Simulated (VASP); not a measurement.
# SiC in VASP: further runs

Aim: see how the results for SiC move with the level of theory and the settings. Levels: PBE, LDA. Tasks: work function.

Program: VASP 6.6.1. These are calculated values, not measurements. Logs are shortened: lines on timing, memory, paths and dates and some standing lists are left out, and cuts for length are marked.

## (1) The structure

The cell holds a slab with vacuum, 18 atoms: a = 3.083 Å, b = 4.360 Å, c = 26.332 Å, α = 90.00°, β = 90.00°, γ = 90.00°.

## (2) Work function, PBE

INCAR reads:

```
SYSTEM = SiC
  PREC = Accurate
  ENCUT = 520
  EDIFF = 1E-6
  ISMEAR = 0
  SIGMA = 0.02
  LREAL = .False.
  LASPH = .True.
  NELM = 100
  ALGO = Normal
  ISIF = 2
  LWAVE = .False.
  LCHARG = .True.
  GGA = PE
  LELF = .True.
  LVHAR = .True.
  LVACPOTAV = .True.
```

KPOINTS reads:

```
Automatic mesh
0
Gamma
  8 6 1
  0 0 0
```

POSCAR reads:

```
SiC
1.0
    3.0829860000      0.0000000000      0.0000000000
    0.0000000000      4.3600000000      0.0000000000
    0.0000000000      0.0000000000     26.3319420000
Si C
9 9
Direct
    0.0000000000      0.0442490000      0.2737970000
    0.5000000000      0.4943440000      0.3211610000
    0.0000000000      0.9973750000      0.3826220000
    0.5000000000      0.4946030000      0.4409360000
    0.0000000000      0.9959240000      0.5000000000
    0.5000000000      0.4946030000      0.5590640000
    0.0000000000      0.9973750000      0.6173780000
    0.5000000000      0.4943440000      0.6788390000
    0.0000000000      0.0442490000      0.7262030000
    0.5000000000      0.2403830000      0.2643340000
    0.0000000000      0.7394570000      0.3227320000
    0.5000000000      0.2481690000      0.3819730000
    0.0000000000      0.7453230000      0.4411100000
    0.5000000000      0.2462720000      0.5000000000
    0.0000000000      0.7453230000      0.5588900000
    0.5000000000      0.2481690000      0.6180270000
    0.0000000000      0.7394570000      0.6772680000
    0.5000000000      0.2403830000      0.7356660000
```

Potentials or basis: VASP PAW PBE potentials, release 64 (Si, C).

On the command line:

```sh
$ cat potpaw_PBE.64/Si/POTCAR potpaw_PBE.64/C/POTCAR > POTCAR
$ mpirun -np 1 vasp_std > vasp.out
```

OUTCAR:

```text
SYSTEM = SiC
   PREC = Accurate
   ENCUT = 520
   EDIFF = 1E-6
   ISMEAR = 0
   LREAL = .False.
   LASPH = .True.
   NELM = 100
   ISIF = 2
   GGA = PE

 ion  position               nearest neighbor table
   1  0.000  0.044  0.274-  10 1.78  10 1.78  11 1.85   2 2.79   2 2.79   3 2.87   2 3.11   2 3.11

   2  0.500  0.494  0.321-  10 1.86  11 1.88  11 1.88  12 1.93   1 2.79   1 2.79   1 3.11   1 3.11
                             3 3.11   3 3.11   3 3.13   3 3.13
   3  0.000  0.997  0.383-  12 1.89  12 1.89  13 1.89  11 1.94   1 2.87   4 3.07   4 3.07   4 3.09
                             4 3.09   5 3.09   2 3.11   2 3.11   2 3.13   2 3.13
   4  0.500  0.495  0.441-  12 1.89  13 1.89  13 1.89  14 1.90   3 3.07   3 3.07   5 3.09   5 3.09
                             3 3.09   3 3.09   5 3.09   5 3.09   6 3.11
   5  0.000  0.996  0.500-  14 1.89  14 1.89  15 1.90  13 1.90   4 3.09   4 3.09   6 3.09   6 3.09
                             3 3.09   7 3.09   6 3.09   4 3.09   4 3.09   6 3.09
   6  0.500  0.495  0.559-  16 1.89  15 1.89  15 1.89  14 1.90   7 3.07   7 3.07   5 3.09   5 3.09
                             7 3.09   7 3.09   5 3.09   5 3.09   4 3.11
   7  0.000  0.997  0.617-  16 1.89  16 1.89  15 1.89  17 1.94   9 2.87   6 3.07   6 3.07   6 3.09
                             6 3.09   5 3.09   8 3.11   8 3.11   8 3.13   8 3.13
   8  0.500  0.494  0.679-  18 1.86  17 1.88  17 1.88  16 1.93   9 2.79   9 2.79   9 3.11   9 3.11
                             7 3.11   7 3.11   7 3.13   7 3.13
   9  0.000  0.044  0.726-  18 1.78  18 1.78  17 1.85   8 2.79   8 2.79   7 2.87   8 3.11   8 3.11

  10  0.500  0.240  0.264-   1 1.78   1 1.78   2 1.86
  11  0.000  0.739  0.323-   1 1.85   2 1.88   2 1.88   3 1.94
  12  0.500  0.248  0.382-   4 1.89   3 1.89   3 1.89   2 1.93
  13  0.000  0.745  0.441-   4 1.89   4 1.89   3 1.89   5 1.90
  14  0.500  0.246  0.500-   5 1.89   5 1.89   6 1.90   4 1.90
  15  0.000  0.745  0.559-   6 1.89   6 1.89   7 1.89   5 1.90
  16  0.500  0.248  0.618-   6 1.89   7 1.89   7 1.89   8 1.93
  17  0.000  0.739  0.677-   9 1.85   8 1.88   8 1.88   7 1.94
  18  0.500  0.240  0.736-   9 1.78   9 1.78   8 1.86

  LATTYP: Found a simple orthorhombic cell.
 ALAT       =     3.0829860000
 B/A-ratio  =     1.4142133633
 C/A-ratio  =     8.5410514352

  Lattice vectors:

 A1 = (   3.0829860000,   0.0000000000,   0.0000000000)
 A2 = (   0.0000000000,   4.3600000000,   0.0000000000)
 A3 = (   0.0000000000,   0.0000000000,  26.3319420000)

Analysis of symmetry for initial positions (statically):
=====================================================================
 Subroutine PRICEL returns:
 Original cell was already a primitive cell.

 Routine SETGRP: Setting up the symmetry group for a
 simple orthorhombic supercell.

 Subroutine GETGRP returns: Found  4 space group operations
 (whereof  4 operations were pure point group operations)
 out of a pool of  8 trial point group operations.

The static configuration has the point symmetry C_2v.

Analysis of symmetry for dynamics (positions and initial velocities):
=====================================================================
 Subroutine PRICEL returns:
 Original cell was already a primitive cell.

 Routine SETGRP: Setting up the symmetry group for a
 simple orthorhombic supercell.

 Subroutine GETGRP returns: Found  4 space group operations
 (whereof  4 operations were pure point group operations)
 out of a pool of  8 trial point group operations.

The dynamic configuration has the point symmetry C_2v.

 Subroutine INISYM returns: Found  4 space group operations
 (whereof  4 operations are pure point group operations),
 and found     1 'primitive' translations

----------------------------------------------------------------------------------------

                                     Primitive cell

  volume of cell :     353.9492

  direct lattice vectors                    reciprocal lattice vectors
     3.082986000  0.000000000  0.000000000     0.324360863  0.000000000  0.000000000
     0.000000000  4.360000000  0.000000000     0.000000000  0.229357798  0.000000000
     0.000000000  0.000000000 26.331942000     0.000000000  0.000000000  0.037976690

  length of vectors
     3.082986000  4.360000000 26.331942000     0.324360863  0.229357798  0.037976690

  position of ions in fractional coordinates (direct lattice)
     0.000000000  0.044249000  0.273797000
     0.500000000  0.494344000  0.321161000
     0.000000000  0.997375000  0.382622000
     0.500000000  0.494603000  0.440936000
     0.000000000  0.995924000  0.500000000
     0.500000000  0.494603000  0.559064000
[... 10 lines left out ...]
     0.000000000  0.739457000  0.677268000
     0.500000000  0.240383000  0.735666000

  ion indices of the primitive-cell ions
   primitive index   ion index
                 1           1
                 2           2
                 3           3
                 4           4
                 5           5
                 6           6
[... 10 lines left out ...]
                17          17
                18          18

----------------------------------------------------------------------------------------

 KPOINTS: Automatic mesh

Automatic generation of k-mesh.
 Grid dimensions read from file:
 generate k-points for:    8    6    1

 Generating k-lattice:

  Cartesian coordinates                     Fractional coordinates (reciprocal lattice)
     0.040545108  0.000000000  0.000000000     0.125000000  0.000000000  0.000000000
     0.000000000  0.038226300  0.000000000     0.000000000  0.166666667  0.000000000
     0.000000000  0.000000000  0.037976690     0.000000000  0.000000000  1.000000000

  Length of vectors
     0.040545108  0.038226300  0.037976690

  Shift w.r.t. Gamma in fractional coordinates (k-lattice)
     0.000000000  0.000000000  0.000000000

 Subroutine IBZKPT returns following result:
 ===========================================

 Found     20 irreducible k-points:

 Following reciprocal coordinates:
            Coordinates               Weight
  0.000000  0.000000  0.000000      1.000000
  0.125000  0.000000  0.000000      2.000000
  0.250000  0.000000  0.000000      2.000000
  0.375000  0.000000  0.000000      2.000000
  0.500000  0.000000  0.000000      1.000000
  0.000000  0.166667  0.000000      2.000000
[... 12 lines left out ...]
  0.375000  0.500000  0.000000      2.000000
  0.500000  0.500000  0.000000      1.000000
   k-points           NKPTS =     20   k-points in BZ     NKDIM =     20   number of bands    NBANDS=     46
   number of dos      NEDOS =    301   number of ions     NIONS =     18
   total plane-waves  NPLWV = 150528
   dimension x,y,z NGX =    24 NGY =   32 NGZ =  196
   dimension x,y,z NGXF=    48 NGYF=   64 NGZF=  392
   ions per type =               9   9
   NGX,Y,Z   is equivalent  to a cutoff of  12.94, 12.20, 12.37 a.u.
   NGXF,Y,Z  is equivalent  to a cutoff of  25.88, 24.40, 24.75 a.u.
 SYSTEM =  SiC
   PREC   = accura    normal or accurate (medium, high low for compatibility)
   ISTART =      0    job   : 0-new  1-cont  2-samecut
   ICHARG =      2    charge: 1-file 2-atom 10-const
   ISPIN  =      1    spin polarized calculation?
   LNONCOLLINEAR =      F non collinear calculations
   LSORBIT =      F    spin-orbit coupling
   LASPH  =      T    aspherical Exc in radial PAW
   ENCUT  =  520.0 eV  38.22 Ry    6.18 a.u.   5.73  8.11 48.96*2*pi/ulx,y,z
   NELM   =    100;   NELMIN=  2; NELMDL= -5     # of ELM steps
   EDIFF  = 0.1E-05   stopping-criterion for ELM
   LREAL  =      F    real-space projection
   EDIFFG = 0.1E-04   stopping-criterion for IOM
   NSW    =      0    number of steps for IOM
   IBRION =     -1    ionic relax: 0-MD 1-quasi-New 2-CG
   NFREE  =      0    steps in history (QN), initial steepest desc. (CG)
   ISIF   =      2    stress and relaxation
   ISYM   =      2    0-nonsym 1-usesym 2-fastsym
   POTIM  = 0.5000    time-step for ionic-motion
   TEBEG  =    0.0;   TEEND  =   0.0 temperature during run
   PSTRESS=    0.0 pullay stress
   NELECT =      72.0000    total number of electrons
   NUPDOWN=      -1.0000    fix difference up-down
   EMIN   =  10.00;   EMAX   =-10.00  energy-range for DOS
   EFERMI =   0.00;   METHOD = LEGACY
   ISMEAR =     0;   SIGMA  =   0.02  broadening in eV -4-tet -1-fermi 0-gaus
   EFERMI_NEDOS =   21; number of points for ismear=-14 and -15
   IALGO  =     38    algorithm
   IMIX   =      4    mixing-type and parameters
     AMIX     =   0.40;   BMIX     =  1.00
     AMIX_MAG =   1.60;   BMIX_MAG =  1.00
  volume/ion in A,a.u.               =      19.66       132.70
  Fermi-wavevector in a.u.,A,eV,Ry     =   0.962806  1.819439 12.612532  0.926995
  Thomas-Fermi vector in A             =   2.092297
   LORBIT       =      0    0 simple, 1 ext, 2 COOP (PROOUT), +10 PAW based schemes
   GGA     = PE    functional components
   LHFCALC =     F    Hartree Fock is set to
   AEXX    =    0.0000 exact exchange contribution
   IVDW    =     0    specifies the selected vdW correction
   LEPSILON=     F    determine dielectric tensor
   LRPA    =     F    only Hartree local field effects (RPA)
 non-spin polarized calculation
 Gauss-broadening in eV      SIGMA  =   0.02
  energy-cutoff  :      520.00
  volume of cell :      353.95
 maximum number of plane-waves:      9572
 NGX is ok and might be reduce to    24
   NGX = 11   NGY = 17   NGZ = 97

 number of electron      71.9999995 magnetization

 Free energy of the ion-electron system (eV)
  ---------------------------------------------------
  ext. energy  EPLUGINS =         0.00000000
  ---------------------------------------------------
  free energy    TOTEN  =      -130.59072495 eV

  energy without entropy =     -130.59072495  energy(sigma->0) =     -130.59072495

 E-fermi :   2.0292     XC(G=0):  -6.6238

 val. band max:        1.9411977841   @ k =   0.5000   0.5000   0.0000
 cond. band min:       2.1935549955   @ k =   0.5000   0.0000   0.0000
 fundamental gap:      0.2523572114
 Fermi energy:         2.0291708912

 k-point     1 :       0.0000    0.0000    0.0000
  band No.  band energies     occupation
      1     -13.8438      2.00000
      2     -13.5001      2.00000
      3     -12.8838      2.00000
      4     -11.9497      2.00000
      5     -10.7778      2.00000
      6      -9.7256      2.00000
[... 969 lines left out ...]
     45       7.5648      0.00000
     46       8.0625      0.00000

------------------------ aborting loop because EDIFF is reached ----------------------------------------

  FORCE on cell =-STRESS in cart. coord.  units (eV):
  Direction    XX          YY          ZZ          XY          YZ          ZX
  --------------------------------------------------------------------------------------
  -------------------------------------------------------------------------------------
  Total        4.3538266      3.5799305     -0.2520891      0.0000000      0.0000000      0.0000000
  in kB       19.7079193     16.2048212     -1.1411002      0.0000000      0.0000000      0.0000000
  external PRESSURE =      11.5905468 kB  Pullay stress =       0.0000000 kB

 VOLUME and BASIS-vectors are now :
 -----------------------------------------------------------------------------
  energy-cutoff  :      520.00
  volume of cell :      353.95
      direct lattice vectors                 reciprocal lattice vectors
     3.082986000  0.000000000  0.000000000     0.324360863  0.000000000  0.000000000
     0.000000000  4.360000000  0.000000000     0.000000000  0.229357798  0.000000000
     0.000000000  0.000000000 26.331942000     0.000000000  0.000000000  0.037976690

 POSITION                                       TOTAL-FORCE (eV/Angst)
 -----------------------------------------------------------------------------------
      0.00000      0.19293      7.20961        -0.000000     -0.001708      0.004708
      1.54149      2.15534      8.45679        -0.000000     -0.003976      0.006248
      0.00000      4.34855     10.07518        -0.000000     -0.006315      0.001967
      1.54149      2.15647     11.61070        -0.000000     -0.000309      0.002502
      0.00000      4.34223     13.16597        -0.000000      0.000987     -0.000000
      1.54149      2.15647     14.72124        -0.000000     -0.000309     -0.002502
[... 10 lines left out ...]
      0.00000      3.22403     17.83378        -0.000000      0.002341     -0.001458
      1.54149      1.04807     19.37151        -0.000000      0.003229     -0.005560
 -----------------------------------------------------------------------------------
    total drift:                                0.000000      0.000090      0.000000

  FREE ENERGIE OF THE ION-ELECTRON SYSTEM (eV)
  ---------------------------------------------------
  free  energy   TOTEN  =      -130.5907249459 eV

  energy  without entropy=     -130.5907249459  energy(sigma->0) =     -130.59072495
```

Run time: 4.3 min. Hardware: 1 thread of Intel Xeon 6975P-C (Granite Rapids), shared host; peak memory 0.53 GiB.

Results:

- Free energy: -130.5907 eV
- Largest force: 0.007 eV/Å
- Band gap on the k mesh: 0.25 eV, indirect (least direct gap 0.54 eV)

Forces in eV/Å, atoms in the order of the input:
```
Si   0.000 -0.002  0.005
Si   0.000 -0.004  0.006
Si   0.000 -0.006  0.002
Si   0.000  0.000  0.003
Si   0.000  0.001  0.000
Si   0.000  0.000 -0.003
Si   0.000 -0.006 -0.002
Si   0.000 -0.004 -0.006
Si   0.000 -0.002 -0.005
C    0.000  0.003  0.006
C    0.000  0.002  0.001
C    0.000  0.003 -0.004
C    0.000  0.002 -0.001
C    0.000  0.002  0.000
C    0.000  0.002  0.001
C    0.000  0.003  0.004
C    0.000  0.002 -0.001
C    0.000  0.003 -0.006
```

As with any semilocal functional, this PBE gap is likely too small.

(Continued in part 2 of 2.)
